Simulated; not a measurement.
LaSb: competing structure types

Computed with an electronic-structure code (plane waves, PAW, 500 eV cutoff): r²SCAN, scalar-relativistic, spin polarisation where moments were expected, Gaussian smearing of 0.05 eV.

3 relaxed cells of LaSb are compared, each from another structure type and at zero pressure. Energies are at 0 K and, with meshes that differ between cells, good to about 5 meV/atom.

Task: Rank these starts by the energy of their relaxed cells, lowest first (meV/atom above the lowest).
A. WC-type
B. rocksalt
C. zincblende

Result: B (0), A (242), C (563).

| start | final group | ΔE (meV/atom) | V (Å³/atom) | gap (eV) | B0 (GPa) | unlike neighbours of La | their mean distance (Å) |
| --- | --- | --- | --- | --- | --- | --- | --- |
| rocksalt | Fm-3m | 0 | 35.34 | semimetal (overlap 0.2) | 55 | 6 | 3.28 |
| WC-type | P-6m2 | 242 | 35.96 | ≈0 (semimetal) | 51 | 6 | 3.31 |
| zincblende | F-43m | 563 | 48.15 | 1.54 | 35 | 4 | 3.15 |

Unlike neighbours are counted within 20 % of the shortest unlike distance from the first La site.

The lowest is the rocksalt start (final group Fm-3m), 242 meV/atom under the WC-type start (final group P-6m2); for scale, kT at 300 K is 26 meV. The bonds lengthen as the coordination of La rises (3.15 Å with 4 neighbours, 3.30 Å with 6 neighbours, a mean of 2 cells), since the same electrons are shared among more bonds, and yet the volume falls (48.2, 35.7 Å³/atom), because higher coordination packs the atoms more densely.

Most of these cells are trial structures from prototypes, so the list needn't hold the true ground state. The heavy elements are treated without spin–orbit coupling. The PAW datasets were made for PBE. Semimetal marks a closed-shell electron count whose filled and empty bands touch or overlap (in eV, over the k-mesh); semilocal functionals overstate such overlaps, so the smaller ones may in fact be gaps. Gaps are (generalised) Kohn–Sham gaps.

All runs used the PAW datasets of the set soft_2.

Wall time of the runs with 2 atoms in the input, where recorded: r2SCAN single point (13 runs), 1.4 to 39 s each; r2SCAN fixed-volume relaxation (5 runs), 30 to 37 s each. They ran on 2 threads of Arm Neoverse V2 or Intel Xeon Platinum 8488C (Sapphire Rapids), where recorded. Launch command of the longest: `dft run input.yaml --threads 2 --pin off --max-ram 2662MiB --backend cpu --events-out ev --progress --plain --runs-dir out`. This isn't a like-for-like benchmark. Some hosts were shared, so the times are rough. The program was a development build.
